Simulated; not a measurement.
In₂PN, ordered on the zincblende lattice (I-42d) with 8 atoms a cell, relaxed with r2SCAN. It is tetragonal, I-42d (No. 122); conventional cell a = 5.474 Å, c = 10.710 Å, 20.06 Å³ an atom. N has 4 In at 2.19 Å; In has 2 N at 2.19 Å and 2 P at 2.54 Å; P has 4 In at 2.54 Å.

3 runs of a plane-wave code on this cell differ in the functional (and in the settings that go with it). Levels are in eV from each run's valence top; v1 is the last filled band, c1 the first empty one.

Run A, mean stress -0.7 GPa (compression positive):
```
point     v5     v3     v1    c1    c2    c3
    Γ  -2.35  -0.24   0.00  0.61  2.56  3.92
    X  -1.56  -1.18  -0.53  2.42  2.42  5.13
    P  -1.73  -1.11  -1.01  2.90  2.90  4.66
    N  -2.31  -1.61  -0.46  3.51  3.75  4.82
    M  -2.24  -1.61  -1.11  2.47  2.47  3.74
    S  -2.59  -1.61  -0.67  3.01  3.67  4.52
```

Run B, mean stress 0.0 GPa (compression positive):
```
point     v5     v3     v1    c1    c2    c3
    Γ  -2.24  -0.21   0.00  0.19  2.16  3.35
    X  -1.40  -1.09  -0.54  1.92  1.92  4.54
    P  -1.61  -1.05  -0.99  2.38  2.38  4.11
    N  -2.12  -1.55  -0.47  2.97  3.21  4.24
    M  -2.13  -1.49  -1.10  2.03  2.03  3.30
    S  -2.44  -1.56  -0.66  2.52  3.11  3.96
```

Run C, mean stress +2.6 GPa (compression positive):
```
point     v5     v3     v1    c1    c2    c3
    Γ  -2.13  -0.17  -0.12  0.02  1.90  3.05
    X  -1.33  -1.03  -0.49  1.62  1.62  4.11
    P  -1.56  -0.99  -0.94  2.11  2.11  3.67
    N  -2.04  -1.49  -0.44  2.67  2.88  3.89
    M  -2.05  -1.41  -1.02  1.79  1.79  2.95
    S  -2.35  -1.48  -0.62  2.25  2.81  3.57
```

Task: Match the runs to PBE, r2SCAN, HSE06.

Result: A is HSE06, B is r2SCAN, C is PBE. In order of the gap: PBE 0.02, r2SCAN 0.19, HSE06 0.61 eV. The stress vanishes for r2SCAN, which relaxed the cell.

The cell comes from a prototype generator: it can be a known phase or a hypothetical one. Spin polarisation is off.

Spin-orbit coupling is left out, which matters wherever the heavy atoms make up the band edges.

The stress of a hybrid is loosely converged in these runs.

Gaps or overlaps of about a tenth of an eV are at the limit of these meshes: between the points read a gap can be smaller or closed.

The meshes of the hybrids are coarse, so their gaps aren't converged to the digits shown.

Wall time of the runs with 8 atoms in the input: PBE band structure, 11 s; r2SCAN single point, 12 s; PBE relaxation, 29 s; r2SCAN relaxation, 45 s; HSE06 single point, 2.4 min. They ran on 4 threads of Arm Neoverse V2. Launch command: `dft run input.yaml --threads 4 --pin off --max-ram 6451MiB --backend cpu --events-out ev --progress --plain --runs-dir out`. Each time covers all that its run computed. The hosts were shared with other jobs. The program was a development build.
